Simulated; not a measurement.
# Sn$_{2}$GeO$_{3}$ (P4mm) at 2 levels of theory

One geometry, relaxed with PBE; plane waves with PAW potentials, scalar-relativistic. No spin polarisation. Gaps are the least over mesh and band path; pressure is positive in compression.

```cif
data_structure
_symmetry_space_group_name_H-M 'P 1'
_symmetry_Int_Tables_number 1
_cell_length_a 3.7905
_cell_length_b 3.7905
_cell_length_c 14.7350
_cell_angle_alpha 90.000
_cell_angle_beta 90.000
_cell_angle_gamma 90.000
_cell_volume 211.71
loop_
_atom_site_label
_atom_site_type_symbol
_atom_site_fract_x
_atom_site_fract_y
_atom_site_fract_z
_atom_site_occupancy
Sn1 Sn 0.00000 0.00000 0.07582 1
Sn2 Sn 0.50000 0.50000 0.26237 1
Sn3 Sn 0.50000 0.50000 0.58768 1
Sn4 Sn 0.50000 0.50000 0.91465 1
Ge1 Ge 0.00000 0.00000 0.40944 1
Ge2 Ge 0.00000 0.00000 0.73509 1
O1 O 0.50000 0.00000 0.99569 1
O2 O 0.50000 0.00000 0.34311 1
O3 O 0.50000 0.00000 0.66868 1
O4 O 0.00000 0.50000 0.99569 1
O5 O 0.00000 0.50000 0.34311 1
O6 O 0.00000 0.50000 0.66868 1
```

```
level  cutoff (eV)  k mesh  gap (eV)  pressure (GPa)
  PBE          420   8×8×2      0.85             0.0
```

Q: What comes out on the same cell with LDA?

A:
```csv
level,cutoff (eV),k mesh,gap (eV),pressure (GPa)
LDA,420,8×8×2,0.87,-6.6
```

The cell holds layers, chains or molecules and no dispersion correction was added, so their binding is poorly described.

Another cell of Sn2GeO3 relaxed alike, in P2_1/m, lies 14 meV/atom lower, so this cell isn't the stable form at this level.

The cell was found from a structure generator's guess, not taken from experiment.

Wall time of the runs with 12 atoms in the input, where recorded: LDA single point, 5.2 min; PBE cell relaxation (2 runs), 4.6 to 6.5 min each; PBE single point, 6.7 min. They ran on one thread of Arm Neoverse V2. Launch command: `dft run input.yaml --threads 1 --pin off --max-ram 2560MiB --backend cpu --events-out ev --progress --plain --runs-dir out`. Each time covers all that its run computed. The hosts were shared with other jobs. The program was a development build.
